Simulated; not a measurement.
The calculation used DFT PBE, scalar-relativistic, plane waves, PAW. All cells share a 420 eV cutoff and Γ-centred k meshes spaced at most about 0.3 Å⁻¹ (about 0.25 or finer for metals, 2π included). No spin polarisation.

All energies are static (0 K, no zero-point motion).

Compare these two cells of WSe3, each relaxed at this level.

A.

```yaml
crystal:
  lattice:
    - [3.02565, 0.00000, 0.00000]
    - [0.00000, 3.02565, 0.00000]
    - [0.00000, 0.00000, 10.62434]
  atoms:
    - { symbol: W, position: [0.50000, 0.50000, 0.50000] }
    - { symbol: Se, position: [0.00000, 0.00000, 0.35154] }
    - { symbol: Se, position: [0.00000, 0.00000, 0.64846] }
    - { symbol: Se, position: [0.00000, 0.00000, 0.00000] }
```

B.

```yaml
crystal:
  lattice:
    - [6.70268, 0.00000, 0.00000]
    - [0.00000, 6.70268, 0.00000]
    - [0.00000, 0.00000, 6.76322]
  atoms:
    - { symbol: W, position: [0.50000, 0.00000, 0.90646] }
    - { symbol: W, position: [0.00000, 0.50000, 0.09354] }
    - { symbol: Se, position: [0.25000, 0.75000, 0.00000] }
    - { symbol: Se, position: [0.75000, 0.75000, 0.00000] }
    - { symbol: Se, position: [0.75000, 0.25000, 0.00000] }
    - { symbol: Se, position: [0.25000, 0.25000, 0.00000] }
    - { symbol: Se, position: [0.50000, 0.00000, 0.57160] }
    - { symbol: Se, position: [0.00000, 0.50000, 0.42840] }
```

Question: Which is lower in energy, and by how much?

Answer: A is lower, by 95 meV/atom. A has space group P4/mmm (No. 123), 24.3 Å³/atom and no gap on its mesh; B has space group P4/nmm (No. 129), 38.0 Å³/atom and no gap. Counting Se atoms around W (those within 1.25 times the shortest such distance or 1.15 times the sum of covalent radii), A has W 8 and B has W 5. Even the lower one lies +0.04 eV/atom against the reference forms of the elements (uncorrected), so neither is stable at this level. Both come from invented guesses. The lowest form computed isn't among them: it has space group Pmmn (No. 59), 25.7 Å³/atom and lies 294 meV/atom below the best shown.

No dispersion correction is applied, so the spacing and binding between layers, chains or molecules are poorly described (P4/mmm, P4/nmm), and this can change margins and order among such cells. These runs have no spin–orbit coupling, which can matter for W. The zero gap of P4/nmm may come from the functional, which often closes small gaps. Cells relaxed within their symmetry can be saddle points. Some structure types and database cells were kept out of the candidates from the start, so a known form may be missing.

The 95 meV/atom preference for A probably reflects the poor match between selenium and an oxide-like framework. B resembles a tetragonal form of WO3: corner-sharing square pyramids with W displaced towards a short, multiply bonded apical Se. That arrangement suits W(VI) and a strongly electronegative anion. Selenium's higher-lying p levels make full oxidation of W less favourable, and its larger, softer anions gain little from so open a network.

A packs more W–Se contacts into a smaller volume, but it is a compromise too. Its WSe2-like slabs alternate with flat square Se sheets, whose Se–Se contacts are much longer than a normal single bond. Neither cell therefore contains the compact Se–Se pairs that let many trichalcogenides keep the metal in a lower oxidation state, which probably contributes to their poor energies.

The Pmmn form falls below the elements, so the positive energy of A is a failure of this structure, not of the composition. Stability against separation into WSe2 and Se remains untested.
